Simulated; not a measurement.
# HfTe2: a single-point run

Wanted: a converged single-point run for HfTe2, and a check of what comes out. The structure is shown as the input types it. The cell is built on a prototype (1T monolayer) and needn't be the phase found in nature.

Computed with an electronic-structure code (density functional or hybrid calculation with the settings of its input, plane waves (as first typed), unless a step's input says otherwise).

3 further runs of the same task are left out: 3 that didn't finish.

## 1. Starting point

Symmetry: P-3m1, No. 164, trigonal system. Conventional cell: a = 4.029 Å, b = 4.029 Å, c = 31.352 Å, α = 90.00°, β = 90.00°, γ = 120.00°. Hf (site symmetry -3m) has 6 Te at 2.90 Å as nearest neighbours. Te (site symmetry 3m) has 3 Hf at 2.90 Å as nearest neighbours.

Coordinates:

```xyz
3
Lattice="4.0292 0.0000 0.0000 -2.0146 3.4894 0.0000 0.0000 0.0000 31.3519" Properties=species:S:1:pos:R:3 pbc="T T T"
Hf    0.0000    0.0000    9.0000
Te    0.0000    2.3263   10.7238
Te    2.0146    1.1631    7.2762
```

## 2. The run

input.yaml reads:

```yaml
crystal:
  lattice:
    - [4.0291920155, 0.0, 0.0]
    - [-2.0145960078, 3.4893826421, 0.0]
    - [0.0, 0.0, 31.3519144792]
  atoms:
    - { symbol: Hf, position: [0.0, 0.0, 0.2870638093] }
    - { symbol: Te, position: [0.3333333333, 0.6666666667, 0.3420470742] }
    - { symbol: Te, position: [0.6666666667, 0.3333333333, 0.2320805445] }
  periodic: [true, true, false]
kpoints:
  mp_grid: { grid: [6, 6, 1] }
hamiltonian:
  xc: hse06
scf:
  occupations: { method: fermi_dirac, width: 0.02 }
  n_extra_bands: 4
  max_iter: 82
output:
  forces: true
  stress: true
  eigenvalues: true
basis:
  ecutwfc: 160
```

Command:

```
dft run input.yaml --threads 4 --pin off --max-ram 4608MiB --backend cpu --events-out ev --progress --plain --runs-dir out
```

What happens when this is run?

The run converged and reported no error, with warnings (cutoff below recommended, slab electrons at coulomb cutoff, stress exchange threshold loose). It gives a largest force of 2.8 eV/Å, which is large; a structure far from rest gives such values too, whatever the setting.

Look at the input: basis.ecutwfc is 160. The cutoff lies far under what these potentials need. The potentials' recommended cutoff is 420 eV.

To check: delete basis.ecutwfc (the default then holds).

Of two timed runs behind this (inputs of 3 atoms), the shorter took 5.6 s of wall time and the longer 33 s, on 4 threads of Arm Neoverse N1 (where recorded). Some hosts were shared, so the times are rough. The program was a development build.
